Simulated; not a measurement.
# PbI2 (CdI2 type): gap against strain (xy shear, engineering strain (angle))

PbI2 in the CdI2-type structure, relaxed with r2SCAN+rVV10, then strained (xy shear, engineering strain (angle); angles, axes as in the cell below) with the atoms relaxed again within the symmetry that is left. Space group P-3m1 (No. 164), trigonal; a = 4.564 Å, c = 7.048 Å in the conventional setting, 42.38 Å³ an atom. Pb is surrounded by 6 I at 3.24 Å; I is surrounded by 3 Pb at 3.24 Å. Calculated for a static, non-magnetic cell.

```xyz
3
Lattice="4.5641 0.0000 0.0000 -2.2820 3.9526 0.0000 0.0000 0.0000 7.0475" Properties=species:S:1:pos:R:3 pbc="T T T"
Pb    0.0000    0.0000    0.0000
I     0.0000    2.6351    1.8796
I     2.2820    1.3175    5.1679
```

Gaps are the least over each mesh (PBE 6×6×4, r2SCAN 6×6×4 when unstrained) and the special points, which keep their unstrained names.

```tsv
strain (%)	gap, PBE (eV)	gap, r2SCAN (eV)	edges, r2SCAN
-5.0	2.193	2.580	A
0.0	2.231	2.626	A
+2.5	2.220	2.613	A
+2.65	2.219	2.612	A
+5.76	2.180	2.565	A
```

Task: Estimate the row for a strain of +5.67 %.

Result:
```tsv
strain (%)	gap, PBE (eV)	gap, r2SCAN (eV)	edges, r2SCAN
+5.67	2.181	2.566	A
```

Spin-orbit coupling is left out; in compounds of Pb, Bi, Tl or Hg it can lower a gap by up to about 1 eV, split its edges or invert the bands.

Wall times with 3 atoms in the input: PBE single point (6 runs), 4.1 to 16 s each; r2SCAN single point (6 runs), 8.8 to 39 s each. They ran on 2 to 4 threads of various Arm Neoverse and Intel Xeon processors (where recorded). Each time covers all that its run computed. Some hosts were shared with other jobs. The program was a development build.
